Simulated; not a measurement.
An input:

```yaml
crystal:
  lattice:
    - [2.8767343382, 0.0, 0.0]
    - [-1.4383671691, 2.4913250168, 0.0]
    - [0.0, 0.0, 4.665035803]
  atoms:
    - { symbol: Ag, position: [0.3333333333, 0.6666666667, 0.25] }
    - { symbol: Ag, position: [0.6666666667, 0.3333333333, 0.75] }
hamiltonian:
  xc: pbesol
  pseudopotentials:
    kind: paw
    paw:
      Ag: "pseudopotentials/Ag.paw"
basis:
  ecutwfc: 420
  fft_grid_basis: typed
kpoints:
  mp_grid: { grid: [21, 21, 11], shift: [0, 0, 0] }
magnetization:
  spin_polarized: false
scf:
  occupations: { method: fermi_dirac, width: 0.1 }
output:
  write_density: true
  write_potential: true
  elf: true
  volumetric_format: npy
```

Terminal output

```
Warning: the record states the generating functional pbe (its physics header spells it `PBE`), which answers neither for hamiltonian.xc's functional nor for the pbesol family's — results may be inconsistent (PPs are generated against a specific XC)
Engine: dft, x86_64-unknown-linux-gnu
Pseudopotentials: kind: paw
Pseudopotential: Ag, paw, valence charge 19, recommended cutoff 420 eV (normal) 
Functional definition: PBEsol
  exchange = pbesol_x
  correlation = pbesol_c
Crystal: 2 atoms, lattice volume = 33.434 Å³
Basis set: ecut = 420 eV, 663 PW (Γ)
Bands: 23, of which v1, the nominal top of the filled ones, is band 19 counted from 1 (18 counted from 0)
Symmetry: 24 space group operations
Space group: P63/mmc (ITA 194), of the structure as read, at distance tolerance 3.2e-5 Å
k-points: 288 of 4851
Non-local potential: Ag, projectors of the file, l = 0: 3, l = 1: 2, l = 2: 2, l = 3: 1
PAW form: soft (Blöchl's): semilocal exchange-correlation on the pseudo side does not see the compensation charge
PAW frozen core: Ag, regenerated for the run's functional, and the local potential with it (the file was generated under x = pbe(κ = 0.804, μ = 0.2195149727645171), c = pbe(β = 0.06672455060314922))
PAW one-centre angular grid: Ag, 590 points (default); XC on 64 Gauss nodes
Initial density: superposition of atomic densities (neutral atoms: chi_scale 0, normalization atom), corrected by the library's trained network
Initial wavefunctions: pseudopotential atomic-orbital guess
Functional: x = pbesol(κ = 0.804, μ = 0.12345679012345678), c = pbesol(β = 0.046)
SCF iter   1: F=—  HF=-15044.498803 eV  |F-HF|=—  |Δ(HF+E_count)|=         —  Δρ=1.01e-2  dr2=3.12e-2  ethr=1.77e-3  ⟨swp⟩=4.5  Hψ=24248  notcnv=0
SCF iter   2: F=—  HF=-15044.490699 eV  |F-HF|=—  |Δ(HF+E_count)|=   8.10e-3  Δρ=2.72e-3  dr2=2.18e-3  ethr=8.20e-5  ⟨swp⟩=2.2  Hψ=12333  notcnv=0
SCF iter   3: F=—  HF=-15044.490123 eV  |F-HF|=—  |Δ(HF+E_count)|=   5.77e-4  Δρ=1.09e-3  dr2=1.99e-4  ethr=5.73e-6  ⟨swp⟩=2.3  Hψ=8794  notcnv=0  defer=3
SCF iter   4: F=—  HF=-15044.490107 eV  |F-HF|=—  |Δ(HF+E_count)|=   1.53e-5  Δρ=1.57e-4  dr2=3.96e-6  ethr=5.23e-7  ⟨swp⟩=2.8  Hψ=12870  notcnv=0  defer=3
SCF iter   5: F=—  HF=-15044.490109 eV  |F-HF|=—  |Δ(HF+E_count)|=   1.85e-6  Δρ=3.41e-5  dr2=3.88e-7  ethr=1.04e-8  ⟨swp⟩=3.0  Hψ=14098  notcnv=0  defer=3
SCF iter   6: F=-15044.490109 eV  HF=-15044.490109 eV  |F-HF|=1.24e-9  |Δ(HF+E_count)|=   3.56e-8  Δρ=5.48e-6  dr2=9.69e-9  ethr=2.63e-10  ⟨swp⟩=2.2  Hψ=13644  notcnv=0
SCF 1 converged in 6 iterations: F = -15044.490109 eV  dr2 = 9.69e-9
SCF converged after 6 iterations
Free energy (F): -15044.490109 eV
Harris-Foulkes:  -15044.490109 eV  (|F-HF|=1.24e-9)
Internal energy: -15044.469494 eV  (E = F + TS)
E sigma→0 (E₀):  -15044.479802 eV
Entropy (-TS):   -0.020615 eV (-10.308 meV/atom)
Fermi energy:    17.648084 eV
--- Per-component energies (eV) ---
  E_band       = -458.109138
  E_kinetic    = 1054.910304
  E_local      = -4326.749292  (includes V_loc(G=0)·N_el)
  E_nonlocal   = 164.897657
  E_hartree    = 1969.998491
  E_xc         = -367.642147
  E_vxc        = -469.109175  (∫ρ·V_xc dr)
  E_paw        = -7668.900198  (= ΣΔE_a)
  E_vpaw       = -822.054716  (= ΣTr[D̂ρ^β])
  E_aug_tail   = 0.000602  (compensation charges beyond the density's cutoff)
  E_ewald      = -5871.630389
  E_core_change = 0.645478  (= ΣΔE_core)
  E_smearing   = -0.020615  (= −TS)
  E_closure    = 0.000000  (closes the sum)
  Σ components = -15044.490109   (vs F -15044.490109, Δ=0.00e0)
--- Band table (eV; the first three rows and the last of 288) ---
  k-point 0: bands = ["-74.2741", "-74.2545", "-37.8616", "-37.7092", "-37.7092", "-37.6811", "-37.6811", "-37.6792", "9.6298", "11.1127", "12.8238", "12.8891", "12.8891", "13.1475", "13.1475", "13.4847", "13.4847", "14.5750", "14.5750", "17.1543", "21.4082", "33.1146", "35.2008"]
  k-point 1: bands = ["-74.2738", "-74.2549", "-37.8579", "-37.7086", "-37.7086", "-37.6830", "-37.6816", "-37.6816", "9.6969", "11.1271", "12.8083", "12.8667", "12.8667", "13.1278", "13.1278", "13.5356", "13.5356", "14.5692", "14.5692", "16.7309", "21.9414", "33.0286", "35.1394"]
  k-point 2: bands = ["-74.2726", "-74.2560", "-37.8472", "-37.7070", "-37.7070", "-37.6939", "-37.6833", "-37.6833", "9.8936", "11.1660", "12.7679", "12.8221", "12.8221", "13.0741", "13.0741", "13.6632", "13.6632", "14.5480", "14.5480", "15.8286", "23.1739", "32.8041", "34.7894"]
  k-point 287: bands = ["-74.2505", "-74.2505", "-37.8248", "-37.8248", "-37.7917", "-37.7842", "-37.7164", "-37.7164", "11.9411", "11.9411", "12.2732", "12.4395", "12.9489", "12.9489", "13.5288", "13.6148", "14.6105", "14.6105", "21.6572", "21.6572", "22.9026", "23.6293", "23.6436"]
```

The run behind this (2 atoms in its input) needed 7.1 s of wall time on 2 threads (processor not recorded). The program was a development build.
